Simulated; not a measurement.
## Trial structures of GeAs5: starts and ends

Theory: DFT PBE, scalar-relativistic, plane waves, PAW. All cells share a 420 eV cutoff and Γ-centred k meshes spaced at most about 0.3 Å⁻¹ (about 0.25 or finer for metals, 2π included). No spin polarisation in the final relaxations.

Each guess was relaxed in cell and atoms at zero pressure, within the symmetry of its start. Temperature and zero-point effects are left out. Coordination counts As atoms around Ge (those within 1.25 times the shortest such distance or 1.15 times the sum of covalent radii, 1.27 where that leaves under three; a plus sign parts nearer from farther groups; the shortest distance is added where it exceeds 1.18 times the sum of covalent radii).

| guess | made from | start group | V start (Å³/atom) | end group | V end (Å³/atom) | coordination at the end | gap on mesh (eV) | E over the lowest end (meV/atom) |
| --- | --- | --- | --- | --- | --- | --- | --- | --- |
| 1 | HoCu5 type | F-43m | 22.5 | F-43m | 20.5 | Ge 16 from 3.3 Å | 0 | 176 |
| 2 | SrAg5 type | P6/mmm | 22.5 | ? | ? | ? | ? | ? |
| 3 | BaSn5 type | P6/mmm | 23.9 | P6/mmm | 19.7 | Ge 2+12 from 2.9 Å | 0 | 0 |
| 4 | random cell | P4/mmm | 27.3 | P4/mmm | 23.3 | Ge 6 | 0 | 216 |
| 5 | random cell | P6/mmm | 26.8 | P6/mmm | 33.1 | Ge 8 | 0 | 452 |
| 6 | random cell | P6/mmm | 26.9 | P6/mmm | 30.5 | Ge 6+18 from 4.6 Å | 0 | 170 |
| 7 | Ca5Mg type | P-62m | 30.8 | P-62m | 20.3 | Ge 12 from 3.0 Å | 0 | 19 |

Guess 2 as it starts:

```
Ge As
1.0
     5.76277    0.00000    0.00000
    -2.88139    4.99071    0.00000
     0.00000    0.00000    4.69044
Ge As
1 5
Direct
  0.00000 0.00000 0.00000
  0.33333 0.66667 0.00000
  0.66667 0.33333 0.00000
  0.50000 0.00000 0.50000
  0.50000 0.50000 0.50000
  0.00000 0.50000 0.50000
```

Problem. Predict the end of this guess and its energy over the lowest end.

Solution. It ends in the CaCu5 type, space group P6/mmm (No. 191), with a = 5.408 Å, c = 5.050 Å, 21.3 Å³/atom and no gap. It lies 154 meV/atom over the lowest end, above guess 7 and below guess 6. Counting As atoms around Ge, this end has Ge 6+12 from 3.1 Å and the lowest (guess 3) has Ge 2+12 from 2.9 Å.

```
Ge As
1.0
     5.40803    0.00000    0.00000
    -2.70402    4.68349    0.00000
     0.00000    0.00000    5.04969
Ge As
1 5
Direct
  0.00000 0.00000 0.00000
  0.33333 0.66667 0.00000
  0.66667 0.33333 0.00000
  0.50000 0.00000 0.50000
  0.50000 0.50000 0.50000
  0.00000 0.50000 0.50000
```

Formation energies are uncorrected and refer to the elements' standard structures at the same level.

Problem. Is the lowest end bound against the elements?

Solution. No: its formation energy is +0.40 eV/atom. The separate elements lie lower, so it is unstable against them.

For metals, differences of a few meV/atom aren't resolved. In P6/mmm at 19.7 Å³/atom, P-62m, P6/mmm at 21.3 Å³/atom, P6/mmm at 30.5 Å³/atom, F-43m and others an odd number of electrons in the primitive cell allows no gap without spin; a larger cell or a magnetic state could open one. A magnetic state wasn't ruled out in cells without spin, among them P6/mmm at 19.7 Å³/atom, P-62m, P6/mmm at 21.3 Å³/atom, P6/mmm at 30.5 Å³/atom, F-43m and others. The reference form of As is held partly by dispersion forces, which this level lacks. Cells relaxed within their symmetry can be saddle points. A lower structure may well exist outside this small set. Some candidate types were left out of the draw beforehand, so a known form may be missing.

Timing: 7 of the runs behind this (PBE cell relaxation; inputs of 6 atoms) needed 78 s to 3.7 min of wall time each (median 2.2 min), on one thread of Intel Xeon 6975P-C (Granite Rapids). Launch command: `dft run input.yaml --threads 1 --pin off --max-ram 2560MiB --backend cpu --events-out ev --progress --plain --runs-dir out`. The hosts were shared with other jobs. The program was a development build.
